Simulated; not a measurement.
This input for YbNi2 (MgCu2-type structure) was spoiled on purpose:

```yaml
crystal:
  lattice:
    - [0.0, 3.5965203158, 3.5965203158]
    - [3.5965203158, 0.0, 3.5965203158]
    - [3.5965203158, 3.5965203158, 0.0]
  atoms:
    - { symbol: Yb, position: [0.75, 0.75, 0.75] }
    - { symbol: Yb, position: [0.5, 0.5, 0.5] }
    - { symbol: Ni, position: [0.125, 0.125, 0.125], spin: 0.8 }
    - { symbol: Ni, position: [0.625, 0.125, 0.125], spin: 0.8 }
    - { symbol: Ni, position: [0.125, 0.625, 0.125], spin: 0.8 }
    - { symbol: Ni, position: [0.125, 0.125, 0.625], spin: 0.8 }
basis:
  ecutwfc: 420
  ecutrho_ratio: 4
kpoints:
  mp_grid: { grid: [6, 6, 6] }
hamiltonian:
  xc: pbe
  hubbard: { sites: [{ species: Yb, l: f, u_eff: 6.0 }] }
scf:
  occupations: { method: gaussian, width: 0.05 }
  conv_thr: 0.3
  max_iter: 60
output:
  forces: true
  stress: true
magnetization:
  spin_polarized: true
```

Launched as:
```sh
dft run input.yaml --threads 4 --pin off --max-ram 7168MiB --backend cpu --events-out ev --progress --plain --runs-dir out
```

Question: What is wrong with it?

Answer: A keyword of another program. Against the sound input: scf.conv_thr: 0.3 (the cap on iterations is only a precaution).

What the program printed:

```
Error: YAML parse error: error: line 23 column 3: unknown field `conv_thr`, expected one of max_iter, algorithm, n_extra_bands, self_checks, convergence, lower_state_search, omitted_lower_state_checks, lower_solution_reach, mixing, occupations, eigensolver, initial_density, exx
  --> <input>:23:3
   |
```

The input was refused before any iteration. Run time: 0.02 s on 4 threads of Arm Neoverse V2, with other jobs on the host, peak memory 0.023 GiB. The run before the change (PBE+U (U_eff = 6 eV on Yb 4f), 420 eV, 6×6×6 mesh) gave:

```tsv
run	P (GPa)	gap on the mesh (eV)	cell moment (μB)	largest force component (eV/Å)
sound	0.0	metal	0.30	0.000
```

The two runs also differ in their start: the sound one had the moments 0.00, 0.00, 0.09, 0.09, 0.09, 0.09 μB typed, and went on from the state of an earlier run.

The start was a prototype's sites filled with these elements; the Crystallography Open Database holds the compound in this structure.

Of that run: The run wasn't fully tested for a lower electronic state. A U this large suits oxides and halides; in a less ionic compound it may overlocalise the f shell and swell the cell.
